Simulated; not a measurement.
Theory: DFT PBE, scalar-relativistic, plane waves, PAW. All cells share a 420 eV cutoff and Γ-centred k meshes spaced about 0.3 Å⁻¹ or finer (0.25 for metals, 2π included). No spin polarisation.

Structures of BeZn2O3, relaxed with PBE:

A.

```cif
data_structure
_symmetry_space_group_name_H-M 'Imm2'
_symmetry_Int_Tables_number 44
_cell_length_a 3.0247
_cell_length_b 9.2096
_cell_length_c 4.4212
_cell_angle_alpha 90.000
_cell_angle_beta 90.000
_cell_angle_gamma 90.000
_cell_volume 123.16
loop_
_atom_site_label
_atom_site_type_symbol
_atom_site_symmetry_multiplicity
_atom_site_Wyckoff_symbol
_atom_site_fract_x
_atom_site_fract_y
_atom_site_fract_z
_atom_site_occupancy
Be1 Be 2 a 0.00000 0.00000 0.00769 1
Zn1 Zn 4 d 0.50000 0.16161 0.50409 1
O1 O 4 d 0.50000 0.35211 0.71512 1
O2 O 2 b 0.50000 0.00000 0.80391 1
```

B.

```cif
data_structure
_symmetry_space_group_name_H-M 'Cmc2_1'
_symmetry_Int_Tables_number 36
_cell_length_a 9.2863
_cell_length_b 5.3535
_cell_length_c 4.9238
_cell_angle_alpha 90.000
_cell_angle_beta 90.000
_cell_angle_gamma 90.000
_cell_volume 244.78
loop_
_atom_site_label
_atom_site_type_symbol
_atom_site_symmetry_multiplicity
_atom_site_Wyckoff_symbol
_atom_site_fract_x
_atom_site_fract_y
_atom_site_fract_z
_atom_site_occupancy
Be1 Be 4 a 0.00000 0.15543 0.99832 1
Zn1 Zn 8 b 0.65972 0.17551 0.00017 1
O1 O 8 b 0.64640 0.81276 0.09267 1
O2 O 4 a 0.00000 0.87904 0.15679 1
```

C.

```cif
data_structure
_symmetry_space_group_name_H-M 'P6_3mc'
_symmetry_Int_Tables_number 186
_cell_length_a 3.0748
_cell_length_b 3.0748
_cell_length_c 15.3970
_cell_angle_alpha 90.000
_cell_angle_beta 90.000
_cell_angle_gamma 120.000
_cell_volume 126.07
loop_
_atom_site_label
_atom_site_type_symbol
_atom_site_symmetry_multiplicity
_atom_site_Wyckoff_symbol
_atom_site_fract_x
_atom_site_fract_y
_atom_site_fract_z
_atom_site_occupancy
Be1 Be 2 b 0.33333 0.66667 0.00419 1
Zn1 Zn 2 b 0.33333 0.66667 0.66110 1
Zn2 Zn 2 b 0.66667 0.33333 0.84278 1
O1 O 2 b 0.33333 0.66667 0.10760 1
O2 O 2 b 0.33333 0.66667 0.78823 1
O3 O 2 b 0.66667 0.33333 0.97110 1
```

With PBE the energies per atom relative to A are: B −40 meV, C +78 meV.

Problem. What do the differences become with r2SCAN (500 eV) at these PBE geometries?

Solution. The order stays B < A < C.

```
cell   group  coarse PBE screen (meV/atom, to 10)  PBE, fine mesh (meV/atom)  r2SCAN at the PBE cell (meV/atom)  r2SCAN pressure (GPa)  gap PBE (eV)  gap r2SCAN (eV)
   A    Imm2                                    0                          0                                  0                   -5.8          1.72             2.21
   B  Cmc2_1                                  -40                        -40                                -43                   -5.9          2.07             2.55
   C  P6_3mc                                   80                         78                                 79                   -5.7          1.56             2.03
```

Energies count from A, gaps are read on the mesh, and pressure is positive in compression.

Kohn–Sham gaps at this level usually fall short of measured ones. With atoms moved at random, A and B came back. C had no clear such test and can be a saddle point.

Wall-clock times, where recorded: r2SCAN single point (3 runs, 6 to 12 atoms), 45 s to 1.8 min each on one thread; PBE cell relaxation (3 runs, 6 to 12 atoms), 1.9 to 4 min each on one thread; PBE phonon run, 11 min on 3 threads. They ran on Arm Neoverse V2. Launch command of the longest: `dft run input.yaml --threads 3 --pin off --max-ram 7680MiB --backend cpu --events-out ev --progress --plain --runs-dir out`. The times give a sense of scale, and aren't a controlled comparison. The hosts were shared, and the program was a development build.
